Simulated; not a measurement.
**Cell size: In started on a Ge site in diamond Ge, PBEsol**

Calculated with an electronic-structure code (density functional theory, PAW, plane waves); no spin–orbit coupling unless a column names it. The same defect in supercells of different size, relaxed with PBEsol. Formation energies against the elements, Fermi level at the valence top; assumed dielectric constant 16.0. The cell of about 128 atoms has the shape of the primitive cell, so its k point is another point of the crystal's zone.

```
charge  atoms    k point  without corrections (eV)  monopole (eV)  alignment (eV)  corrected (eV)  moment (μB)  wall time, shared host (relaxation)
    −1     64  (¼, ¼, ¼)                      0.65           0.11           -0.03            0.73  0 (no spin)                7.1 s on NVIDIA GB300
    −1    128  (¼, ¼, ¼)                      0.65           0.09           -0.02            0.72          0.0                 15 s on NVIDIA GB200
```

Task: How far do the cells differ, before and after the corrections?

Result: q = −1: 0.00 eV before, 0.01 eV after.
